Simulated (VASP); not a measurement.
**VASP 6.6.1, PBE single-point calculation, MgSe (strained wurtzite)**

INCAR

```
EDIFF = 1E-7
ISMEAR = -1
LREAL = .FALSE.
ENCUT = 520
LWAVE = .FALSE.
ISIF = 2
NBANDS = 16
SIGMA = 0.02
LASPH = .TRUE.
PREC = Accurate
IBRION = -1
NELM = 120
LCHARG = .FALSE.
GGA = PE
NSW = 0
```

KPOINTS

```
KPOINTS created by Atomic Simulation Environment
0
Gamma
12 12 4
0 0 0
```

KPOINTS_OPT

```
special points
6
Reciprocal
0.0000000000 0.0000000000 0.0000000000 1
0.5000000000 0.0000000000 0.0000000000 1
0.3333333333 0.3333333333 0.0000000000 1
0.0000000000 0.0000000000 0.5000000000 1
0.5000000000 0.0000000000 0.5000000000 1
0.3333333333 0.3333333333 0.5000000000 1
```

POSCAR

```
Mg Se
 1.0000000000000000
     4.0116663467292657    0.0000000000288674    0.0000000000000000
    -2.0058331733896329    3.4742049677602220    0.0000000000000000
     0.0000000000000000    0.0000000000000000    6.4715540389999999
 Mg  Se
   2   2
Cartesian
 -0.0000000000166668  2.3161366451831036 -0.0135862569763229
  2.0058331733562995  1.1580683226059858  3.2221907625236779
 -0.0000000000166668  2.3161366451831036  2.4404190216013228
  2.0058331733562995  1.1580683226059858  5.6761960411013233
```

VASP ran with the recommended PBE PAW datasets (16 valence electrons in the cell).

Command

```
mpirun -np 1 vasp_std
```

OSZICAR

```
N       E                     dE             d eps       ncg     rms          rms(c)
DAV:   1     0.646556904709E+02    0.64656E+02   -0.59336E+03  1824   0.809E+02
DAV:   2    -0.979323240347E+01   -0.74449E+02   -0.67414E+02  2632   0.135E+02
DAV:   3    -0.151383905740E+02   -0.53452E+01   -0.53226E+01  2400   0.390E+01
DAV:   4    -0.151858130209E+02   -0.47422E-01   -0.47418E-01  2200   0.446E+00
DAV:   5    -0.151862407795E+02   -0.42776E-03   -0.42776E-03  2376   0.433E-01    0.456E+00
DAV:   6    -0.145909259876E+02    0.59531E+00   -0.73234E-01  1984   0.384E+00    0.292E+00
DAV:   7    -0.145135482814E+02    0.77378E-01   -0.38878E-01  2328   0.282E+00    0.150E+00
DAV:   8    -0.145230324918E+02   -0.94842E-02   -0.17437E-02  1992   0.783E-01    0.418E-01
DAV:   9    -0.145227005612E+02    0.33193E-03   -0.42360E-04  2456   0.128E-01    0.181E-01
DAV:  10    -0.145230140897E+02   -0.31353E-03   -0.93368E-04  1984   0.142E-01    0.683E-02
DAV:  11    -0.145229823161E+02    0.31774E-04   -0.11407E-04  2288   0.509E-02    0.196E-02
DAV:  12    -0.145229865961E+02   -0.42800E-05   -0.13143E-05  2080   0.180E-02    0.715E-03
DAV:  13    -0.145229864803E+02    0.11581E-06   -0.23011E-07  2448   0.257E-03    0.362E-03
DAV:  14    -0.145229864290E+02    0.51285E-07   -0.17170E-07  1720   0.199E-03
   1 F= -.14522986E+02 E0= -.14522986E+02  d E =-.221644E-10
       N       E                     dE             ncg
DAV:   1     0.191229096009E+04   -0.18964E+04      192
DAV:   2     0.146800918705E+04   -0.44428E+03      296
DAV:   3     0.143711596133E+04   -0.30893E+02      232
DAV:   4     0.143684808926E+04   -0.26787E+00      232
DAV:   5     0.143684549499E+04   -0.25943E-02      240
DAV:   6     0.143684544450E+04   -0.50486E-04      224
DAV:   7     0.143684544324E+04   -0.12628E-05      248
DAV:   8     0.143684544320E+04   -0.35050E-07      184
```

From OUTCAR

```
k-points           NKPTS =     57   k-points in BZ     NKDIM =     57   number of bands    NBANDS=     16

   NELECT =      16.0000    total number of electrons

   dimension x,y,z NGX =    30 NGY =   30 NGZ =   48
   dimension x,y,z NGXF=    60 NGYF=   60 NGZF=   96

  energy-cutoff  :      520.00
  volume of cell :       90.20
      direct lattice vectors                 reciprocal lattice vectors
     4.011666347  0.000000000  0.000000000     0.249272974  0.143917819  0.000000000
    -2.005833173  3.474204968  0.000000000    -0.000000000  0.287835637  0.000000000
     0.000000000  0.000000000  6.471554039     0.000000000  0.000000000  0.154522390

 k-points in reciprocal lattice and weights: KPOINTS created by Atomic Simulation Env
   0.00000000  0.00000000  0.00000000       0.002
   0.08333333 -0.00000000  0.00000000       0.010
   0.16666667  0.00000000  0.00000000       0.010
   0.25000000 -0.00000000  0.00000000       0.010
   0.33333333 -0.00000000  0.00000000       0.010
   0.41666667 -0.00000000  0.00000000       0.010
   0.50000000 -0.00000000  0.00000000       0.005
   0.08333333  0.08333333  0.00000000       0.010
   ...

 E-fermi :   2.1138

 k-point     1 :       0.0000    0.0000    0.0000
  band No.  band energies     occupation
      1     -10.5151      2.00000
      2      -9.6905      2.00000
      3      -2.1302      2.00000
      4       1.1264      2.00000
      5       1.1264      2.00000
      6       1.6464      2.00000
      7       1.6464      2.00000
      8       1.7377      2.00000
      9       5.1030      0.00000
     10       6.0994      0.00000
     11       8.8150      0.00000
     12       8.8150      0.00000
     13       9.4700      0.00000
     14       9.9579      0.00000
     15       9.9579      0.00000
     16      10.7059      0.00000

 k-point     2 :       0.0833   -0.0000    0.0000
  band No.  band energies     occupation
      1     -10.4756      2.00000
      2      -9.6692      2.00000
      3      -2.0689      2.00000
      4       0.8290      2.00000
      5       1.0464      2.00000
      6       1.3201      2.00000
      7       1.6265      2.00000
      8       1.7049      2.00000
      9       5.4665      0.00000
     10       6.4163      0.00000
     11       8.5621      0.00000
     12       8.9873      0.00000
     13       9.5688      0.00000
     14       9.7179      0.00000
     15      10.1307      0.00000
     16      10.1932      0.00000

 k-point     3 :       0.1667    0.0000    0.0000
  band No.  band energies     occupation
      1     -10.3623      2.00000
      2      -9.6119      2.00000
      3      -1.8894      2.00000
      4       0.1441      2.00000
      5       0.6428      2.00000
      6       0.8549      2.00000
      7       1.5566      2.00000
      8       1.5959      2.00000
      9       6.1887      0.00000
     10       6.9233      0.00000
     11       8.3776      0.00000
     12       8.8274      0.00000
     13       9.3882      0.00000
     14       9.5811      0.00000
     15      10.0555      0.00000
     16      10.1047      0.00000

 k-point     4 :       0.2500   -0.0000    0.0000
  band No.  band energies     occupation
      1     -10.1921      2.00000
      2      -9.5381      2.00000
      3      -1.6091      2.00000
      4      -0.6065      2.00000
      5      -0.0632      2.00000
      6       0.6331      2.00000
      7       1.3936      2.00000
      8       1.4461      2.00000
      9       6.5877      0.00000
     10       6.9402      0.00000
     11       7.9822      0.00000
     12       9.0289      0.00000
     13       9.3187      0.00000
     14       9.4116      0.00000
     15      10.3340      0.00000
     16      10.6295      0.00000

 k-point     5 :       0.3333   -0.0000    0.0000
  band No.  band energies     occupation
      1      -9.9949      2.00000
      2      -9.4767      2.00000
      3      -1.3841      2.00000
      4      -1.1082      2.00000
      5      -0.6486      2.00000
      6       0.4403      2.00000
      7       1.0923      2.00000
      8       1.3309      2.00000
      9       6.2763      0.00000
     10       6.9158      0.00000
     11       7.4997      0.00000
     12       9.0288      0.00000
     13       9.3990      0.00000
     14      10.1897      0.00000
     15      10.4547      0.00000
     16      11.7387      0.00000

 k-point     6 :       0.4167   -0.0000    0.0000
  band No.  band energies     occupation
      1      -9.8180      2.00000
      2      -9.4539      2.00000
      3      -1.7127      2.00000
      4      -1.0818      2.00000
      5      -0.7723      2.00000
      6       0.3123      2.00000
      7       0.7409      2.00000
      8       1.2467      2.00000
      9       6.0082      0.00000
     10       6.6375      0.00000
     11       7.3514      0.00000
     12       8.8311      0.00000
     13       9.9074      0.00000
     14      10.3548      0.00000
     15      10.9192      0.00000
     16      12.3975      0.00000

 k-point     7 :       0.5000   -0.0000    0.0000
  band No.  band energies     occupation
      1      -9.7377      2.00000
      2      -9.4587      2.00000
      3      -1.8539      2.00000
      4      -1.2081      2.00000
      5      -0.5803      2.00000
      6       0.2678      2.00000
      7       0.5421      2.00000
      8       1.2161      2.00000
      9       5.9132      0.00000
     10       6.5198      0.00000
     11       7.3044      0.00000
     12       8.7631      0.00000
     13      10.2720      0.00000
     14      10.5842      0.00000
     15      10.6286      0.00000
     16      12.4194      0.00000

 k-point     8 :       0.0833    0.0833    0.0000
  band No.  band energies     occupation
      1     -10.3992      2.00000
      2      -9.6299      2.00000
      3      -1.9484      2.00000
      4       0.4088      2.00000
      5       0.6551      2.00000
      6       1.0646      2.00000
      7       1.5336      2.00000
      8       1.6338      2.00000
      9       6.0093      0.00000
     10       6.9004      0.00000
     11       8.2206      0.00000
     12       9.0681      0.00000
     13       9.5393      0.00000
     14       9.5648      0.00000
     15       9.8884      0.00000
     16       9.9419      0.00000

 k-point     9 :       0.1667    0.0833    0.0000
  band No.  band energies     occupation
      1     -10.2570      2.00000
      2      -9.5641      2.00000
      3      -1.7170      2.00000
      4      -0.2487      2.00000
      5       0.0675      2.00000
      6       0.7609      2.00000
      7       1.3900      2.00000
      8       1.4795      2.00000
      9       6.6886      0.00000
     10       7.2300      0.00000
     11       8.1761      0.00000
     12       8.3581      0.00000
     13       9.2133      0.00000
     14       9.4465      0.00000
     15      10.2401      0.00000
     16      10.4016      0.00000

 k-point    10 :       0.2500    0.0833    0.0000
  band No.  band energies     occupation
      1     -10.0720      2.00000
      2      -9.4964      2.00000
      3      -1.4126      2.00000
      4      -0.9078      2.00000
      5      -0.4632      2.00000
      6       0.4509      2.00000
      7       1.2270      2.00000
      8       1.2426      2.00000
      9       6.7512      0.00000
     10       7.2008      0.00000
     11       7.5964      0.00000
     12       8.9703      0.00000
     13       9.0360      0.00000
     14       9.5780      0.00000
     15      10.5149      0.00000
     16      11.2369      0.00000

 k-point    11 :       0.3333    0.0833    0.0000
  band No.  band energies     occupation
      1      -9.8810      2.00000
      2      -9.4559      2.00000
      3      -1.5071      2.00000
      4      -1.0089      2.00000
      5      -0.8242      2.00000
      6       0.2220      2.00000
      7       0.8939      2.00000
      8       1.1165      2.00000
      9       6.4399      0.00000
     10       6.8032      0.00000
     11       7.5312      0.00000
     12       8.8830      0.00000
     13       9.5785      0.00000
     14      10.3443      0.00000
     15      10.5309      0.00000
     16      12.0236      0.00000

 k-point    12 :       0.4167    0.0833    0.0000
  band No.  band energies     occupation
      1      -9.7421      2.00000
      2      -9.4554      2.00000
      3      -1.7715      2.00000
      4      -1.1476      2.00000
      5      -0.5990      2.00000
      6       0.1055      2.00000
      7       0.5788      2.00000
      8       1.0459      2.00000
      9       6.2636      0.00000
     10       6.5235      0.00000
     11       7.4954      0.00000
     12       8.8395      0.00000
     13      10.1145      0.00000
     14      10.4224      0.00000
     15      10.8025      0.00000
     16      12.3979      0.00000

 ...

  Total        6.5507211      6.5507211      6.3073365     -0.0000000      0.0000000     -0.0000000
  in kB      116.3619173    116.3619173    112.0386219     -0.0000000      0.0000000     -0.0000000
  external PRESSURE =     114.9208189 kB  Pullay stress =       0.0000000 kB

 POSITION                                       TOTAL-FORCE (eV/Angst)
 -----------------------------------------------------------------------------------
     -0.00000      2.31614      6.45797         0.000000     -0.000000     -0.004579
      2.00583      1.15807      3.22219         0.000000      0.000000     -0.004579
     -0.00000      2.31614      2.44042        -0.000000      0.000000      0.004579
      2.00583      1.15807      5.67620         0.000000      0.000000      0.004579
 -----------------------------------------------------------------------------------
    total drift:                               -0.000000     -0.000000      0.000734

  FREE ENERGIE OF THE ION-ELECTRON SYSTEM (eV)
  ---------------------------------------------------
  free  energy   TOTEN  =       -14.5229864290 eV

  energy  without entropy=      -14.5229864290  energy(sigma->0) =      -14.52298643
```

* gap between bands v and c: 3.37 eV
* least direct gap: 3.37 eV
* pressure: 11.5 GPa

Band v is the last that the valence electrons fill when counted band by band, and c is the next.

The run took about 94 s on one core of a shared host (Intel Xeon Platinum 8488C) and held 0.27 GiB at most.
